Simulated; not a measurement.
The cell is B4SbAs3, ordered on the zincblende lattice (Pmm2) with 8 atoms a cell; cell and atoms were relaxed with r2SCAN. Around As lie 4 B at 2.08–2.11 Å; around B lie 3 As at 2.06–2.10 Å and 1 Sb at 2.24 Å; around As lie 4 B at 2.06–2.11 Å; around B lie 4 As at 2.11 Å; around Sb lie 4 B at 2.21–2.24 Å; around B lie 2 As at 2.08 Å and 2 Sb at 2.21 Å.

Space group Pmm2 (No. 25). a = 3.466 Å, b = 6.937 Å, c = 4.902 Å, α = 90.00°, β = 90.00°, γ = 90.00°

| atom | site | symmetry | x | y | z |
| --- | --- | --- | --- | --- | --- |
| As | 2g | m.. | 0.0000 | 0.2423 | 0.0001 |
| B | 2h | m.. | 0.5000 | 0.2352 | 0.7598 |
| As | 1c | mm2 | 0.5000 | 0.0000 | 0.5039 |
| B | 1a | mm2 | 0.0000 | 0.0000 | 0.2597 |
| Sb | 1d | mm2 | 0.5000 | 0.5000 | 0.4976 |
| B | 1b | mm2 | 0.0000 | 0.5000 | 0.2189 |

The questions ask for values computed with a plane-wave code on this geometry. Note: simulated data, non-magnetic, for a generated structure that need not be the stable one.

Given (8×4×6 mesh): PBE gives an indirect gap of 0.87 eV, from Γ to Γ–Z (0.40 of the way from Γ); the least direct gap is 1.03 eV at Γ.

(1) What does PBE+SOC give for the gap (8×4×6 mesh)?

(2) What does PBE0 give for the gap (4×2×4 mesh)?

(3) Order these levels by the gap that they give, smallest first.
A. PBE0
B. r2SCAN
C. HSE06
D. PBE

(4) Roughly how does the cost of the PBE0 run (4×2×4) compare with r2SCAN's (8×4×6)?

(5) How do the levels compare, in gap and in cost?

Answers

(1) With PBE+SOC the valence top lies at Γ and the conduction bottom at Γ–Z (0.40 of the way from Γ), 0.83 eV higher; the smallest vertical gap, at Γ, is 0.98 eV. The gap differs by -0.04 eV from PBE's.

(2) With PBE0 the valence top lies at Γ and the conduction bottom at Γ–Z (0.40 of the way from Γ), 2.18 eV higher; the smallest vertical gap, at Γ, is 2.33 eV. The gap differs by +1.31 eV from PBE's.

(3) D (0.87 eV), B (1.02 eV), C (1.49 eV), A (2.18 eV).

(4) About 6 times as much (14 core-minutes against 2.1 core-minutes, on 4 threads of Intel(R) Xeon(R) Processor @ 2.50GHz (Skylake/Cascade Lake), with other jobs on the host).

(5) r2SCAN covers 24 % of the step from PBE to HSE06, while HSE06 needs about 6 times r2SCAN's cost (on a coarser mesh). Spin-orbit coupling moves the least or the direct gap by up to 0.04 eV, so it can be left out where a tenth of an eV counts. All these functionals give a gap of the same kind, indirect.

Only the levels marked +SOC include spin-orbit coupling.

Where an edge lies off the special points, it is a point of the mesh or the k point where a search put PBE's edge or least direct gap, reused for the other functionals, whose own edges may lie a little apart; PBE's own value is read along its path and can be a few hundredths of an eV high.

The meshes of the hybrids are coarse, so their gaps aren't converged to the digits shown.
